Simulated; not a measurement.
The system is MgSe.

```
Mg Se
1.0
     4.49026    0.00000    0.00000
    -2.24513    3.88868    0.00000
     0.00000    0.00000    2.75881
Mg Se
1 1
Direct
  0.00000 0.00000 0.00000
  0.66667 0.33333 0.50000
```

The cell was built by a generator and needn't be a form met in nature.

Program: an electronic-structure code. Alike in all runs: potentials or basis built-in PAW; no spin polarisation; cell as given; k mesh 4 × 4 × 5; smearing fermi-dirac 0.05 eV; the mesh is coarse, so values aren't converged. Hardware: 1 × NVIDIA H100 80GB HBM3 with 2 threads of AMD EPYC 7R13 Processor (Zen 3), on a shared host.

Problem. Order these runs on this cell by their wall time, lowest first.
A. task single point; level B3LYP; cutoff (eV) 420
B. task band structure; level HSEsol; cutoff (eV) 420; points for each segment of the path 4
C. task single point; level r2SCAN0; cutoff (eV) 500

Solution. A (14 s), C (48 s), B (100 s).

Caveats: all runs use coarse meshes.
